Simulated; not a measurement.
An input for a plane-wave PAW code:

```yaml
crystal:
  lattice:
    - [0.0, 4.1978917098, 4.1978917098]
    - [4.1978917098, 0.0, 4.1978917098]
    - [4.1978917098, 4.1978917098, 0.0]
  atoms:
    - { symbol: Ba, position: [0.25, 0.25, 0.25] }
    - { symbol: Ba, position: [0.75, 0.75, 0.75] }
    - { symbol: "Y", position: [0.5, 0.5, 0.5] }
    - { symbol: Ru, position: [0.0, 0.0, 0.0], spin: 3.0 }
    - { symbol: O, position: [0.755, 0.245, 0.245] }
    - { symbol: O, position: [0.245, 0.755, 0.755] }
    - { symbol: O, position: [0.245, 0.755, 0.245] }
    - { symbol: O, position: [0.755, 0.245, 0.755] }
    - { symbol: O, position: [0.245, 0.245, 0.755] }
    - { symbol: O, position: [0.755, 0.755, 0.245] }
basis:
  ecutwfc: 420
  ecutrho_ratio: 4
kpoints:
  mp_grid: { grid: [6, 6, 6] }
hamiltonian:
  xc: pbe
scf:
  occupations: { method: gaussian, width: 0.05 }
output:
  forces: true
  stress: true
  eigenvalues: true
  populations: true
magnetization:
  spin_polarized: true
relax:
  f_tol: 0.01
  max_steps: 60
  cell: { stress_tol: 0.04 }
```

Launched as:
```sh
dft run input.yaml --threads 8 --pin off --max-ram 12288MiB --backend cpu --events-out ev --progress --plain --runs-dir out
```

The start was a prototype's sites filled with these elements; the Crystallography Open Database holds the compound in this structure. The ideal cubic cell shuts out tilts of the octahedra, which such structures often take.

What the program printed, in part:

```
Pseudopotentials: kind: paw
Pseudopotential: Ba, paw, valence charge 10, recommended cutoff 420 eV (normal), Ba.paw
Pseudopotential: Y, paw, valence charge 11, recommended cutoff 420 eV (normal), Y.paw
Pseudopotential: Ru, paw, valence charge 16, recommended cutoff 420 eV (normal), Ru.paw
Pseudopotential: O, paw, valence charge 6, recommended cutoff 420 eV (normal), O.paw
Crystal: 10 atoms, lattice volume = 147.953 Å³
Basis set: ecut = 420 eV, 2891 PW (Γ), exchange–correlation on 80×80×80 points (8 copies of the dense FFT grid, shifted against one another)
Bands: 53, of which v1, the nominal top of the filled ones, is band 42 counted from 1 (41 counted from 0)
Symmetry: 48 space group operations
Space group: Fm-3m (ITA 225), of the structure as read, at distance tolerance 5.3e-5 Å
Magnetic group: BNS 225.116 (UNI 1618), of the structure as read, at distance tolerance 5.3e-5 Å
k-points: 16 of 216
Initial density: superposition of atomic densities (chi_scale 0.1, normalization cell, long waves kept (reshape's long-wave potential 0.01 eV rms))
Starting moments: Σ|m| = 3 μB on 1 of 10 sites
Initial wavefunctions: pseudopotential atomic-orbital guess
Functional: x = pbe(κ = 0.804, μ = 0.21951), c = pbe(β = 0.06672)
```

SCF trace (energy estimate counted from the last row; the run made several SCF loops, for ionic steps, more bands or searches for a lower state, numbered loop.iteration):
```
iteration  ΔE (eV)  density residual (eV)  M (μB)
      1.1   -1.545                 3.49e1   3.000
      1.2   -0.624                 8.90e0   3.000
      1.3    0.741                5.11e-1   3.000
      1.4    0.779                1.56e-1   3.000
      1.5    0.707                2.72e-2   3.000
      1.6    0.698                5.08e-3   3.000
      1.7    0.697                2.17e-4   3.000
      1.8    0.697                8.34e-5   3.000
      1.9    0.697                6.47e-6   3.000
     1.10    0.697                1.48e-6   3.000
     1.11    0.697                2.26e-7   3.000
     1.12    0.697                1.88e-8   3.000
      2.1    0.049                1.64e-1   3.000
        …        …                      …       …
      6.6    0.000               9.82e-11   2.999
      6.7    0.000               6.19e-12   2.999
      6.8    0.000               6.90e-11   2.999
      6.9    0.000               1.67e-12   2.999
```

```
SCF converged after 9 iterations
Magnetization: 2.9994 μB (42.9997 up, 40.0003 down)
Absolute magnetization: 3.0868 μB (∫|ρ↑−ρ↓|, with the PAW one-centre terms)
Per-site moments (μB) at R_I (Å): [(0.01391, 1.22679), (0.01391, 1.22679), (0.00437, 0.92002), (1.51090, 0.81327), (0.12130, 0.81327), (0.12130, 0.81327), (0.12130, 0.81327), (0.12130, 0.81327), (0.12130, 0.81327), (0.12130, 0.81327)]
Free energy (F): -25040.803965 eV
E sigma→0 (E₀):  -25040.803938 eV
Entropy (-TS):   -0.000054 eV (-0.005 meV/atom)
Fermi energy:    10.610757 eV
--- Forces (eV/Å), atoms counted from 1 ---
  atom   1  Ba     0.00000000     0.00000000     0.00000000
  atom   2  Ba     0.00000000     0.00000000     0.00000000
  atom   3  Y      0.00000000     0.00000000     0.00000000
  atom   4  Ru     0.00000000     0.00000000     0.00000000
  atom   5  O      0.00010753     0.00000000     0.00000000
  atom   6  O     -0.00010753     0.00000000     0.00000000
  atom   7  O      0.00000000     0.00010753     0.00000000
  atom   8  O      0.00000000    -0.00010753     0.00000000
  atom   9  O      0.00000000     0.00000000     0.00010753
  atom  10  O      0.00000000     0.00000000    -0.00010753
--- Stress (GPa, compression-positive) ---
        0.019858       0.000000       0.000000
        0.000000       0.019858       0.000000
        0.000000       0.000000       0.019858
  P = ⅓ Tr σ = 0.0199 GPa (0.199 kbar)
--- Relaxed structure (5 steps of the walk, 5 accepted, 1 SCFs on fresh bases) ---
  F+E_penalty+E_count = -25040.80396484 eV   max|allowed force component| = 1.075e-4 eV/Å   (the final SCF, on the basis selected at the relaxed cell)
  cell:  # Å, volume = 148.3806 Å³
    - [0.00000, 4.20193, 4.20193]
    - [4.20193, 0.00000, 4.20193]
    - [4.20193, 4.20193, 0.00000]
  atoms:
    - { symbol: Ba, position: [0.25000, 0.25000, 0.25000] }
    - { symbol: Ba, position: [0.75000, 0.75000, 0.75000] }
    - { symbol: Y, position: [0.50000, 0.50000, 0.50000] }
    - { symbol: Ru, position: [0.00000, 0.00000, 0.00000] }
    - { symbol: O, position: [0.76540, 0.23460, 0.23460] }
    - { symbol: O, position: [0.23460, 0.76540, 0.76540] }
    - { symbol: O, position: [0.23460, 0.76540, 0.23460] }
    - { symbol: O, position: [0.76540, 0.23460, 0.76540] }
    - { symbol: O, position: [0.23460, 0.23460, 0.76540] }
    - { symbol: O, position: [0.76540, 0.76540, 0.23460] }
--- Löwdin populations: 10 sites ---
  site symbol       q [e]    m [muB]
     0     Ba      8.1867     0.0144
     1     Ba      8.1867     0.0144
     2      Y     10.2312     0.0478
     3     Ru     14.5164     1.8611
     4      O      6.8519     0.1651
     5      O      6.8519     0.1651
     6      O      6.8519     0.1651
     7      O      6.8519     0.1651
     8      O      6.8519     0.1651
     9      O      6.8519     0.1651
```

In short (PBE): final volume 14.84 Å³/atom, energy lowered by 69.7 meV/atom, pressure 0.0 GPa, gap on the mesh 0.16 eV, site spin moments Ru 1.51; O 0.12 μB.

It took of the order of 5 core-minutes on a shared host.

Spin–orbit coupling, which matters for such heavy elements, is left out. Site moments are of spin, integrated over atomic spheres. A gap on the mesh alone may be smaller, or close, between its points. No antiparallel order was tried.
